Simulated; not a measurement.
# Zn started in the widest void in zincblende AlN, 65 atoms, charge +2

All numbers come from an electronic-structure code (PAW, plane waves, no spin–orbit coupling) at the single k point (¼, ¼, ¼) without its symmetry partners. The atoms were relaxed with PBEsol in a fixed cell; other functionals are single points on those atoms unless said otherwise. The valence top and gap of the host come from its small cell on a dense mesh, with the band extrema sought between the mesh points, lined up by the mean potential, PBEsol gap 3.19 eV, HSE06 gap 4.55 eV. The charge correction uses an assumed dielectric constant of 8.5.

Cell: a = 8.755 Å, b = 8.755 Å, c = 8.755 Å, α = 90.00°, β = 90.00°, γ = 90.00°.

Nearest atoms after relaxation, from the placed atom (for vacancies from the middle of the vacant sites): N at 2.15 Å, N at 2.15 Å, N at 2.15 Å, N at 2.16 Å, N at 2.16 Å, N at 2.16 Å, Al at 2.17 Å, Al at 2.18 Å.

Chemical potentials μ are those of reference phases of the elements at zero temperature by the same functional (the usual solids, diamond for C, grey Sn, and the molecules H2, N2, O2, F2, Cl2, Br2 and S8).

```
functional  E(defect) − E(host) − Σ nμ + q·E_VBM (eV)  monopole (eV)  alignment (eV)  formation energy at E_F = VBM (eV)  moment (μB)                         wall time, shared host
    PBEsol                                       1.52           1.10            0.31                                2.93  0 (no spin)  19 s on 7 threads of Neoverse-V2 (relaxation)
     HSE06                                       0.26           1.10            0.33                                1.69  0 (no spin)              100 s on 7 threads of Neoverse-V2
```

How does the monopole term follow by hand for this cubic cell?

q²·α·e²/(4πε₀)/(2εL) with the Madelung constant α = 2.837 and e²/4πε₀ = 14.40 eV·Å: 4 × 2.837 × 14.40 / (2 × 8.5 × 8.755) = 1.10 eV.

HSE06 one-electron levels near the gap (the ten most localised at most), from the host's valence top, not corrected for the charge's images:

```
level (eV)  spin  filling  atoms sharing it  element of the atom with most weight
     -0.26  both     2.00              34.4                                spread
     -0.26  both     2.00              34.4                                spread
     -0.10  both     2.00              35.0                                spread
     -0.04  both     2.00              32.0                                spread
     -0.04  both     2.00              32.0                                spread
      0.05  both     2.00              37.9                                spread
      0.05  both     2.00              37.9                                spread
```

All elements are taken at their own reference at once; growth conditions shift these energies, within the limits that competing phases set.

One k point and a cell of this size can leave errors of several tenths of an eV in such numbers.
